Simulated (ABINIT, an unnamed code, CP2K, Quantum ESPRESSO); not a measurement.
## One calculation of TiSe, 4 ways

```
Ti Se
1.0
     3.40340    0.00000    0.00000
     0.00000    3.40340    0.00000
     0.00000    0.00000    3.40340
Ti Se
1 1
Cartesian
  0.0000 0.0000 0.0000
  1.7017 1.7017 1.7017
```

The cell comes from a database or a generator and needn't be the stable form of this composition.

Alike in all runs: task single point; functional PBE; k mesh 8 × 8 × 8; occupations fermi-dirac, width 0.05 eV; no spin polarisation; no spin-orbit coupling. A missing gap at this level doesn't show that the real crystal is a metal. Pressure is positive in compression and, in plane waves, holds the error of the finite cutoff, which the unnamed code's Pulay term estimates and takes out.

| program and potentials | plane-wave cutoff (eV) | notes | band gap (eV) | pressure (GPa) |
| --- | --- | --- | --- | --- |
| CP2K, POTENTIAL_UZH Ti GTH-PBE-q12, Se GTH-PBE-q6; TZVP-MOLOPT-PBE-GTH basis | - | atomic basis; 9 valence electrons an atom on average | no gap | -13.70 |
| ABINIT, JTH PAW PBE v2.0 | 408 | 9 valence electrons an atom on average | no gap | -14.09 |
| unnamed code, unnamed-code PAW (earlier soft set) | 420 | 14 valence electrons an atom on average | no gap | -14.20 |
| Quantum ESPRESSO, SSSP 1.3 efficiency PBE | 748 | 9 valence electrons an atom on average | no gap | -14.28 |

None finds a gap. The pressure spans -14.28 (Quantum ESPRESSO, SSSP 1.3 efficiency PBE) to -13.70 GPa (CP2K, POTENTIAL_UZH Ti GTH-PBE-q12, Se GTH-PBE-q6; TZVP-MOLOPT-PBE-GTH basis). The cell lies far from this level's equilibrium. Rows in atomic bases carry the error of their basis and grid, which can be large.

Differences between rows come from potentials, basis sets and numerical settings, since the functional is the same but for its coding. Runs on potential files found faulty are left out.

Wall time of the runs with 2 atoms in the input: PBE single point in the unnamed code, 1.3 s. They ran on one thread of various AMD EPYC, Arm Neoverse and Intel Xeon processors. The hosts were shared, and the unnamed code was a development build. The version of Quantum ESPRESSO was 7.5.
